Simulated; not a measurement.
## Al4SbN3 (ordering on zincblende) by several functionals

All numbers come from a PAW code. All values are calculated for a non-magnetic cell, which may be hypothetical.

The cell is Al4SbN3, ordered on the zincblende lattice (P-43m) with 8 atoms a cell; cell and atoms were relaxed with r2SCAN. The symmetry is P-43m (No. 215, cubic); a = 4.834 Å in the conventional setting, 14.12 Å³ an atom. N is surrounded by 4 Al at 2.01 Å; Al is surrounded by 3 N at 2.01 Å and 1 Sb at 2.41 Å; Sb is surrounded by 4 Al at 2.41 Å.

```
N Al Sb
1.0
     4.83372    0.00000    0.00000
     0.00000    4.83372    0.00000
     0.00000    0.00000    4.83372
N Al Sb
3 4 1
Direct
  0.50000 0.00000 0.00000
  0.00000 0.50000 0.00000
  0.00000 0.00000 0.50000
  0.21210 0.78790 0.78790
  0.78790 0.21210 0.78790
  0.78790 0.78790 0.21210
  0.21210 0.21210 0.21210
  0.50000 0.50000 0.50000
```

On this one geometry the levels give:
```json
{"level": "PBE", "k mesh": "6×6×6", "gap (eV)": "none (overlap 0.62)", "kind": "–", "edges": "–", "least direct gap (eV)": "–"}
{"level": "PBE+SOC", "k mesh": "6×6×6", "gap (eV)": "none (overlap 0.62)", "kind": "–", "edges": "–", "least direct gap (eV)": "–"}
{"level": "r2SCAN", "k mesh": "6×6×6", "gap (eV)": "none (overlap 0.65)", "kind": "–", "edges": "–", "least direct gap (eV)": "–"}
```
All runs use a smearing of 0.02 eV.
Wave cutoffs: 420 eV, 500 eV (r2SCAN).
Points off the special ones are mesh points or PBE's searched band edges, reused at the other levels.

With r2SCAN the bands overlap by 0.65 eV (counted from 1, band 21 peaks at R and band 22 bottoms out at Γ–X (0.60 of the way from Γ)): no gap. PBE+SOC gives no gap: the lowest nominally empty band dips 0.62 eV below the top of the last filled one (its bottom at Γ–X (0.67 of the way from Γ), the top at R), so the cell is a metal or semimetal at this level.

No level opens a gap, but no hybrid is among them, and semilocal functionals can close a real gap.

Only the levels marked +SOC include spin-orbit coupling.

Cost: 5 timed runs behind this (inputs of 8 atoms) needed 3.9 to 22 s of wall time each (median 13 s), on 4 threads of Arm Neoverse V2. For example: PBE band structure, 3.9 s; r2SCAN single point, 4.6 s; PBE relaxation, 18 s; r2SCAN relaxation, 22 s. Launch command: `dft run input.yaml --threads 4 --pin off --max-ram 6451MiB --backend cpu --events-out ev --progress --plain --runs-dir out`. The times give a sense of scale, and aren't a controlled comparison. The hosts were shared, so the times are rough. The program was a development build.
